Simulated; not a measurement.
# CaCdSn: relaxation

Input:

```yaml
crystal:
  lattice:
    - [4.846434, 0.0, 0.0]
    - [-2.423217, 4.197137, 0.0]
    - [0.0, 0.0, 7.941697]
  atoms:
    - { symbol: Ca, position: [0.0, 0.0, 0.247] }
    - { symbol: Ca, position: [0.0, 0.0, 0.747] }
    - { symbol: Cd, position: [0.3333, 0.6667, 0.0518] }
    - { symbol: Cd, position: [0.6666, 0.3333, 0.5518] }
    - { symbol: Sn, position: [0.3333, 0.6667, 0.467] }
    - { symbol: Sn, position: [0.6666, 0.3333, 0.967] }
  symmetry: { tolerance: 0.0003 }
kpoints:
  mp_grid: { grid: [6, 6, 4], shift: [0, 0, 0] }
magnetization:
  spin_polarized: false
scf:
  occupations: { method: cold, width: 0.1997 }
  lower_state_search: "off"
hamiltonian:
  pseudopotentials: { kind: paw }
  xc: pbe
basis:
  ecutwfc: 420
  fft_grid_basis: typed
relax:
  max_steps: 40
  cell: { p_target: 5.0 }
  f_tol: 0.03
output:
  forces: true
  stress: true
  eigenvalues: true
  bader: true
  populations: true
  elf: true
  write_potential: true
  volumetric_format: npy
  dos:
    e_range: [-12, 8]
    de: 0.05
    projected: { site_lists: { Ca: [Ca], Cd: [Cd], Sn: [Sn] } }
  write_density: true
checkpoint:
  read: saved_state
```

Launch command:

```bash
dft run input.yaml --threads 2 --pin off --max-ram 3584MiB --backend cpu --events-out ev --progress --plain --runs-dir out
```

Origin of the cell: a known structure type with other elements, at an estimated volume, so it need not be a known compound.

The saved state is a converged single point of the same cell.

Steps («new basis» is an SCF on plane waves selected anew at the same cell):

| step | ΔH (meV/atom) | max force component (eV/Å) | P (GPa) | volume (Å³) | SCF iterations | step was |
| --- | --- | --- | --- | --- | --- | --- |
| 1 | 0.0 | 0.259 | 0.51 | 161.54 | 7 | accepted |
| 2 | -46.2 | 0.059 | 5.29 | 147.20 | 6 | accepted |
| 3 | -48.1 | 0.029 | 5.14 | 146.74 | 5 | accepted |
| 4 | -48.4 | 0.009 | 4.95 | 147.38 | 4 | accepted |
| 5 | -48.4 | 0.008 | 4.96 | 147.38 | 5 | accepted |
| 6 | -48.0 | 0.008 | 4.96 | 147.38 | 6 | new basis |

Step 1, with forces in eV/Å:

```xyz
6
Lattice="4.846 0.000 0.000 -2.423 4.197 0.000 0.000 0.000 7.942" Properties=species:S:1:pos:R:3:forces:R:3 pbc="T T T" step=1
Ca    0.000    0.000    1.962    0.000    0.000    0.166
Ca    0.000    0.000    5.932    0.000    0.000    0.166
Cd    0.000    2.798    0.411    0.000    0.000    0.093
Cd    2.423    1.399    4.382    0.000    0.000    0.093
Sn    0.000    2.798    3.709    0.000    0.000   -0.259
Sn    2.423    1.399    7.680    0.000    0.000   -0.259
```

Step 2, with forces in eV/Å:

```xyz
6
Lattice="4.744 0.000 0.000 -2.372 4.109 0.000 0.000 0.000 7.551" Properties=species:S:1:pos:R:3:forces:R:3 pbc="T T T" step=2
Ca    0.000    0.000    1.896    0.000    0.000    0.030
Ca    0.000    0.000    5.672    0.000    0.000    0.030
Cd    0.000    2.739    0.405    0.000    0.000    0.029
Cd    2.372    1.370    4.181    0.000    0.000    0.029
Sn    0.000    2.739    3.481    0.000    0.000   -0.059
Sn    2.372    1.370    7.256    0.000    0.000   -0.059
```

Step 3, with forces in eV/Å:

```xyz
6
Lattice="4.789 0.000 0.000 -2.395 4.148 0.000 0.000 0.000 7.388" Properties=species:S:1:pos:R:3:forces:R:3 pbc="T T T" step=3
Ca    0.000    0.000    1.861    0.000    0.000   -0.013
Ca    0.000    0.000    5.555    0.000    0.000   -0.013
Cd    0.000    2.765    0.393    0.000    0.000   -0.016
Cd    2.395    1.383    4.087    0.000    0.000   -0.016
Sn    0.000    2.765    3.403    0.000    0.000    0.029
Sn    2.395    1.383    7.097    0.000    0.000    0.029
```

Step 6, with forces in eV/Å:

```xyz
6
Lattice="4.781 0.000 0.000 -2.390 4.140 0.000 0.000 0.000 7.447" Properties=species:S:1:pos:R:3:forces:R:3 pbc="T T T" step=6
Ca    0.000    0.000    1.874    0.000    0.000    0.001
Ca    0.000    0.000    5.597    0.000    0.000    0.001
Cd    0.000    2.760    0.400    0.000    0.000   -0.008
Cd    2.390    1.380    4.123    0.000    0.000   -0.008
Sn    0.000    2.760    3.429    0.000    0.000    0.007
Sn    2.390    1.380    7.152    0.000    0.000    0.007
```

```
Enthalpy lowered by     : 48.0 meV/atom
Volume change           : -8.77 %
Final pressure          : 4.96 GPa
Relaxation steps listed : 6
```

Caveats: the relaxation held the start's symmetry, so the end may be a saddle point; wide smearing.

Time: 77 s on 2 threads of Arm Neoverse V1, with other jobs on the host, peak memory 0.51 GiB, from a saved density.
